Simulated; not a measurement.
# SiO2: the cost of one run

Program: an electronic-structure code. Level of theory: DFT LDA, scalar-relativistic, plane waves, PAW. These are calculated values, not measurements.

16 further runs of the same task are left out: 16 set aside as unsound or not needed.

### 1 Starting point

It takes space group P3_121 (No. 152, trigonal). The conventional cell has a = 4.865 Å, b = 4.865 Å, c = 5.364 Å, α = 90.00°, β = 90.00°, γ = 120.00°. Si (site symmetry 2) is surrounded by 4 O at 1.61 Å. O (site symmetry 1) has 2 Si at 1.61 Å as nearest neighbours.

Coordinates:

```cif
data_structure
_symmetry_space_group_name_H-M 'P3_121'
_symmetry_Int_Tables_number 152
_cell_length_a 4.8649
_cell_length_b 4.8649
_cell_length_c 5.3639
_cell_angle_alpha 90.000
_cell_angle_beta 90.000
_cell_angle_gamma 120.000
_cell_volume 109.94
loop_
_atom_site_label
_atom_site_type_symbol
_atom_site_symmetry_multiplicity
_atom_site_Wyckoff_symbol
_atom_site_fract_x
_atom_site_fract_y
_atom_site_fract_z
_atom_site_occupancy
Si1 Si 3 a 0.46449 0.00000 0.33333 1
O1 O 6 c 0.41097 0.27647 0.22149 1
```

This cell was relaxed beforehand with the same method: volume 12.22 Å³/atom, gap on the mesh 5.83 eV.

### 2 What is varied

The energy is mapped over two normal modes frozen in (zone-centre modes of the cell shown).

The axes are (1) amplitude of mode 4 (128 cm⁻¹), largest displacement: 7 values from −0.27 Å; (2) amplitude of mode 17 (694 cm⁻¹), largest displacement: 7 values from −0.068 Å.

Nothing else is relaxed (the cell and all other modes fixed). Energies count from the relaxed high-symmetry cell. Points are written as (first, second).

The modes come from a phonon run on the reference cell, made beforehand.

Displacement patterns for an amplitude of 1 (Å):

```csv
atom,x1,y1,z1,x2,y2,z2
Si1,0.001,0.202,-0.087,-0.158,0.003,-0.007
Si2,0.158,-0.074,0.043,0.266,0.243,0.933
Si3,-0.160,-0.073,0.044,0.263,-0.244,-0.926
O4,-0.137,0.451,0.543,-0.390,0.412,0.022
O5,0.753,0.032,-0.655,0.336,0.128,0.280
O6,-0.055,-0.529,0.112,-0.273,-0.359,-0.301
O7,0.049,-0.534,0.121,-0.267,0.359,0.303
O8,0.143,0.445,0.538,-0.393,-0.410,-0.026
O9,-0.752,0.037,-0.658,0.336,-0.135,-0.277
```

### 3 The run at (−0.27 Å, −0.068 Å)

File input.yaml:

```yaml
crystal:
  lattice:
    - [4.8649246827, 0.0, 0.0]
    - [-2.4324623414, 4.2131483627, 0.0]
    - [0.0, 0.0, 5.3638530568]
  atoms:
    - { symbol: Si, position: [0.4601171529, -0.0130405321, 0.3378229381] }
    - { symbol: Si, position: [-0.0121092288, 0.4653534529, 0.6526623853] }
    - { symbol: Si, position: [0.5450377224, 0.544106419, 0.0095146766] }
    - { symbol: O, position: [0.4062010434, 0.2407798922, 0.1937664121] }
    - { symbol: O, position: [0.674827029, 0.1303586409, 0.5843761109] }
    - { symbol: O, position: [0.8922814172, 0.6288242001, 0.8863199656] }
    - { symbol: O, position: [0.2917544668, 0.4395146264, 0.7685824067] }
    - { symbol: O, position: [0.1210280417, 0.7015183844, 0.4183423529] }
    - { symbol: O, position: [0.6261158286, 0.8652898265, 0.1486127518] }
basis:
  ecutwfc: 520.0
kpoints:
  mp_grid: { grid: [6, 6, 4] }
hamiltonian:
  xc: lda
  pseudopotentials: { kind: paw, paw: { folder: soft_1 } }
scf:
  occupations: { method: gaussian, width: 0.05 }
output:
  forces: true
  stress: true
  eigenvalues: true
  write_density: true
  write_potential: true
  elf: true
  volumetric_format: npy
```

The run is started by

```console
> dft run input.yaml --threads 2 --pin off --max-ram 4096MiB --backend cpu --events-out ev --progress --plain --runs-dir out
```

Q: Estimate wall time and peak memory on 2 threads of Arm Neoverse N1, shared host.

About 46 s, with a peak of 0.52 GiB.
